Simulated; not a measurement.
Cu Kα1 powder pattern (kinematic, no thermal factors).
2θ (°) (relative intensity): 20.50 (100, 1 1 0), 35.91 (48, 2 1 1), 41.70 (69, 2 2 0), 46.90 (22, 3 1 0), 56.18 (25, 3 2 1), 60.45 (11, 4 0 0), 64.54 (12, 4 1 1), 72.35 (6, 3 3 2), 76.12 (22, 4 2 2), 79.83 (13, 5 1 0), 87.15 (7, 5 2 1)

The pattern is computed from a structure relaxed with DFT PBE, scalar-relativistic, plane waves, PAW. No spin polarisation. Its elements are In, S.

Question: Give the structure.

Answer: InS$_{4}$.
Space group Im-3m (No. 229). a = 6.121 Å, b = 6.121 Å, c = 6.121 Å, α = 90.00°, β = 90.00°, γ = 90.00°
| atom | site | symmetry | x | y | z |
| --- | --- | --- | --- | --- | --- |
| In | 2a | m-3m | 0.0000 | 0.0000 | 0.0000 |
| S | 8c | .-3m | 0.2500 | 0.2500 | 0.2500 |

A pattern alone doesn't exclude other cells with like lines; this is the one computed.

Another cell of InS4 relaxed alike, in I4/m, lies 0.54 eV/atom lower, so this cell isn't the stable form at this level.

It was reached by relaxing an invented guess, and it needn't be the stable form of this composition.

Wall-clock times with 5 atoms in the input, where recorded: PBE single point, 33 s; PBE cell relaxation (2 runs), 25 s to 1.8 min each. They ran on one thread of Arm Neoverse V2. Each time covers all that its run computed. The hosts were shared, and the program was a development build.
